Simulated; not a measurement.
BaS (CsCl type), relaxed with r2SCAN, was run under altered settings. All numbers are computed, without spin polarisation but where a row says otherwise.

```xyz
2
Lattice="3.8338 0.0000 0.0000 0.0000 3.8338 0.0000 0.0000 0.0000 3.8338" Properties=species:S:1:pos:R:3 pbc="T T T"
Ba    0.0000    0.0000    0.0000
S     1.9169    1.9169    1.9169
```

The base run's other keys:
```yaml
kpoints:
  mp_grid: { grid: [4, 4, 4] }
hamiltonian:
  xc: hse06
scf:
  occupations: { method: fixed }
  n_extra_bands: 4
```

It takes 12 iterations with 1141 plane waves at 420 eV and 10 k points, and leaves a mean stress of -0.35 GPa. The gap over this mesh is 2.453 eV. It ran on 4 threads of Arm Neoverse V1, on a shared host.

Outcomes, with energy and stress as changes against the base:
```csv
setting,outcome,ΔF (meV/atom),Δ mean stress (GPa),gap on the mesh (eV),iterations,wall time
"PBE hybrid, exx coeff 0.5, omega 0.2078 1/Å",converged,–,-0.7,3.415,12,6.8 s
"PBE hybrid, exx coeff 1.5, omega 0.2078 1/Å",refused,–,–,–,–,0.01 s
"PBE hybrid, exx coeff 0.4, omega 0.2078 1/Å",converged,–,-0.4,3.024,12,6.7 s
"PBE hybrid, exx coeff 1.5, omega 0.5 1/Å",refused,–,–,–,–,0.01 s
scf.n_extra_bands: 5000,refused,–,–,–,–,0.74 s
basis.ecutwfc: -100,refused,–,–,–,–,0.73 s
```
A dash marks a value that wasn't obtained or can't be compared. Stress is positive in compression. The base took 6.5 s.

- PBE hybrid, exx coeff 0.5, omega 0.2078 1/Å. That is 50 % exact exchange, screened with ω = 0.2078 1/Å, against HSE06's 25 % screened at 0.208 1/Å. The mean stress moves by -0.7 GPa and the gap on the mesh by +0.962 eV (to 3.415). Totals of different functionals aren't comparable.
- PBE hybrid, exx coeff 1.5, omega 0.2078 1/Å. The program doesn't start. Error: invalid value for `hamiltonian.xc.exx.coeff`: must be finite and in (0, 1]; got 1.5
- PBE hybrid, exx coeff 0.4, omega 0.2078 1/Å. That is 40 % exact exchange, screened with ω = 0.2078 1/Å, against HSE06's 25 % screened at 0.208 1/Å. The mean stress moves by -0.4 GPa and the gap on the mesh by +0.571 eV (to 3.024). Totals of different functionals aren't comparable.
- PBE hybrid, exx coeff 1.5, omega 0.5 1/Å. The program doesn't start. Error: invalid value for `hamiltonian.xc.exx.coeff`: must be finite and in (0, 1]; got 1.5
- scf.n_extra_bands: 5000. It is rejected at once. Error: inconsistent input (scf.n_extra_bands, basis.ecutwfc, kpoints): n_bands = 5008 exceeds the smallest per-k basis n_pw = 1084 (k-point 8, counted from 0 among those solved) — raise basis.ecutwfc or lower scf.n_extra_bands
- basis.ecutwfc: -100. The input is refused before any iteration. Error: invalid value for `basis.ecutwfc`: must be finite and > 0; got -100 eV

The runs are scalar-relativistic, without spin-orbit coupling.

The program warns that its thresholds are loose for a hybrid's stress.

The meshes of the hybrids are coarse, so their gaps aren't converged to the digits shown.
